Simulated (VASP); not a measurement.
Crystal: SnF3.

```xyz
4
Lattice="4.0000 0.0000 0.0000 0.0000 4.0000 0.0000 0.0000 0.0000 4.0000" Properties=species:S:1:pos:R:3 pbc="T T T"
Sn    0.0000    0.0000    0.0000
F     0.0000    0.0000    2.0000
F     0.0000    2.0000    0.0000
F     2.0000    0.0000    0.0000
```

The cell was built by a generator and needn't be a form met in nature.

| Property | Result |
| --- | --- |
| Program | VASP 6.6.1 |
| Task | relaxation of cell and atoms |
| Functional | PBE |
| Potentials or basis | VASP PAW PBE potentials, release 64 (Sn_d, F) |
| Cutoff | 520 eV |
| k mesh | 5 × 5 × 5 |
| Occupations | gaussian, width 0.15 eV |
| Spin | no spin polarisation |

At the start: pressure 28.2 GPa; volume 16.00 Å³/atom.

**Question.** How do energy, volume and symmetry change on relaxing?

**Answer.** Over 3 steps the energy falls by 285.0 meV/atom and the volume is 19.85 Å³/atom (+24.1 %); space group Pm-3m (No. 221, to 0.05 Å).

The path:
| step | energy change (eV) | largest force (eV/Å) | pressure (GPa) | volume (Å³) |
| --- | --- | --- | --- | --- |
| 1 | 0.0000 | 0.0000 | 28.24 | 64.00 |
| 2 | -0.4998 | 0.0000 | -12.83 | 93.83 |
| 3 | -1.1401 | 0.0000 | -0.17 | 79.41 |

Final structure:
```cif
data_structure
_symmetry_space_group_name_H-M 'P 1'
_symmetry_Int_Tables_number 1
_cell_length_a 4.2983
_cell_length_b 4.2983
_cell_length_c 4.2983
_cell_angle_alpha 90.000
_cell_angle_beta 90.000
_cell_angle_gamma 90.000
_cell_volume 79.41
loop_
_atom_site_label
_atom_site_type_symbol
_atom_site_fract_x
_atom_site_fract_y
_atom_site_fract_z
_atom_site_occupancy
Sn1 Sn 0.00000 0.00000 0.00000 1
F1 F 0.00000 0.00000 0.50000 1
F2 F 0.00000 0.50000 0.00000 1
F3 F 0.50000 0.00000 0.00000 1
```

Caveat: the volume moved by over 15 % at a fixed basis, so the end points are rough; an odd number of electrons without spin polarisation forces a metal; a magnetic or distorted state may lie lower.

The PBE cell relaxation behind this (4 atoms in its input) needed 20 s of wall time on one MPI rank of Intel Xeon Platinum 8488C (Sapphire Rapids). Launch command: `mpirun -np 1 vasp_std > vasp.out`. The host was shared with other jobs, which can slow a run.
